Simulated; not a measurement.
**Notes on a calculation: Ac₂O₃ in the La2O3-type structure**

Method: PBE, scalar-relativistic; no spin polarisation; PAW, 600 eV, Γ-centred 6×6×4 mesh, 0.05 eV Gaussian smearing; PAW files: the program's generated set soft_2.

The compound is reported in the structure type of the start.

The first cell:

```
Ac O
1.0
     4.17341    0.00000    0.00000
    -2.08671    3.61428    0.00000
     0.00000    0.00000    6.50281
Ac O
2 3
Direct
  0.33333 0.66667 0.24670
  0.66667 0.33333 0.75330
  0.00000 0.00000 0.00000
  0.33333 0.66667 0.64700
  0.66667 0.33333 0.35300
```

The first steps of the search for zero pressure:

```csv
run,level,k-mesh,kind,V (Å³/atom),P (GPa),gap on the mesh (eV)
1,PBE,6×6×4,fixed cell,19.62,-5.5,3.29
2,PBE,6×6×4,"shape and atoms relaxed, volume fixed",19.62,-4.7,3.25
```

(1) At which volume does PBE reach zero pressure?

Answer:

(1) 18.58 Å³/atom, about 5.3 % under the start.

The steps that followed:

```csv
run,level,k-mesh,kind,V (Å³/atom),P (GPa),E − E(final) (meV/atom),gap on the mesh (eV)
3,PBE,6×6×4,"shape and atoms relaxed, volume fixed",19.01,-2.1,–,3.42
4,PBE,6×6×4,"shape and atoms relaxed, volume fixed",18.58,0.0,–,3.52
5,PBE,6×6×4,"shape and atoms relaxed, volume fixed",18.58,0.0,0.0,3.52
6,PBE,6×6×4,"shape and atoms relaxed, volume fixed",18.65,-0.4,0.1,3.50
7,PBE,6×6×4,"shape and atoms relaxed, volume fixed",18.58,0.0,0.0,3.52
```

The final structure (symmetry read at 0.01 Å). It takes space group P-3m1 (No. 164, trigonal). Conventional cell: a = 4.100 Å, b = 4.100 Å, c = 6.382 Å, α = 90.00°, β = 90.00°, γ = 120.00°. Ac (site symmetry 3m) has 4 O at 2.47 to 2.53 Å as nearest neighbours. O (site symmetry -3m) has 6 Ac at 2.84 Å as nearest neighbours. O (site symmetry 3m) is surrounded by 4 Ac at 2.47 to 2.53 Å. (Shells end 15 % past the nearest neighbour.)

- At the final geometry the gap, band path included, is 3.50 eV.
- The equation of state gives B0 = 96 GPa and B0′ = 3.8.
- The elastic tensor is positive definite (smallest eigenvalue 15.9 GPa).
- Against the elements' standard states, run alike and uncorrected, the formation energy is -3.30 eV/atom.
- The runs in the table took roughly 8 core-minutes.

**Reading the result.**

Within 0.6 eV of the edges the projected states are 85 % O 2p at the top of the valence band and 66 % Ac 6d at the bottom of the conduction band. The lowest excitation takes an electron from O back to Ac, as in ionic insulators.

Bader charges against formal ones: Ac +2.14 (+3), O −1.43 (−2). The cations give up 71 % of the formal charge; Bader charges stay under formal ones because the anions' density reaches into the cations' basins.

Kohn–Sham gaps of semilocal functionals lie under measured ones, often by a third or more. Scalar-relativistic only: spin–orbit splittings of the heavy atoms' levels are missing.
